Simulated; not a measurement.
Level of theory: DFT PBE, scalar-relativistic, plane waves, PAW. Settings: cutoff 420 eV, Γ-centred meshes spaced at most about 0.3 Å⁻¹ (2π included), Gaussian smearing. No spin polarisation.

Each guess is relaxed in cell and atoms at zero pressure, on a coarse mesh first where it starts far from rest and then on a converged one. The steps can't lower the symmetry of the start, but it can rise. Energies are static (0 K, no zero-point motion).

Two unrelaxed guesses for Al5InN6:

A.

```
Al In N
1.0
     3.39020    0.00000    0.00000
    -1.69510    2.93600    0.00000
     0.00000    0.00000   16.60854
Al In N
5 1 6
Direct
  0.00000 0.00000 0.00000
  0.33333 0.66667 0.83333
  0.66667 0.33333 0.66667
  0.33333 0.66667 0.33333
  0.66667 0.33333 0.16667
  0.00000 0.00000 0.50000
  0.66667 0.33333 0.91667
  0.00000 0.00000 0.75000
  0.33333 0.66667 0.58333
  0.66667 0.33333 0.41667
  0.00000 0.00000 0.25000
  0.33333 0.66667 0.08333
```

B.

```
Al In N
1.0
     3.39020    0.00000    0.00000
     0.00000    3.39020    0.00000
     0.00000    0.00000   14.38342
Al In N
5 1 6
Direct
  0.00000 0.00000 0.83333
  0.00000 0.00000 0.16667
  0.50000 0.50000 0.33333
  0.00000 0.00000 0.50000
  0.50000 0.50000 0.66667
  0.50000 0.50000 0.00000
  0.00000 0.00000 0.00000
  0.50000 0.50000 0.16667
  0.00000 0.00000 0.33333
  0.50000 0.50000 0.50000
  0.00000 0.00000 0.66667
  0.50000 0.50000 0.83333
```

Task: Do they relax into the same structure? If not, which is lower?

Result: No. A ends lower, by 47 meV/atom. A: P-3m1 at 13.8 Å³/atom → P-3m1 at 9.2 Å³/atom; B: P4/mmm at 13.8 Å³/atom → P4/mmm at 9.4 Å³/atom. Counting N atoms around Al and In (those within 1.25 times the shortest such distance or 1.15 times the sum of covalent radii; a plus sign parts nearer from farther groups; a slash parts the counts of unlike sites), the end of A has Al 6, In 6 and the end of B has Al 5+1/6, In 4+2. End of A. Conventional cell: a = 2.952 Å, c = 14.599 Å. Around Al on a site of symmetry -3m lie 6 N at 2.07 Å; around In lie 6 N at 2.27 Å; N on its first site is surrounded by 6 Al at 2.07 Å; 4 more sites not described. End of B. Conventional cell: a = 2.987 Å, c = 12.617 Å. Al on a site of symmetry 4mm is surrounded by 1 N at 1.99 Å, 4 N at 2.11 Å and 1 N at 2.34 Å; In is surrounded by 4 N at 2.11 Å and 2 N at 2.35 Å; around N on a site of symmetry 4/mmm lie 4 In at 2.11 Å and 2 Al at 2.34 Å; 5 more sites not described.

Ends held by symmetry can be saddle points. Neither end is the lowest form computed: that has Al and In ordered on zinc blende sites, space group P-4m2 (No. 115) and lies 214 meV/atom below the better end. Some structure types and database cells were kept out of the candidates from the start, so a known form may be missing.
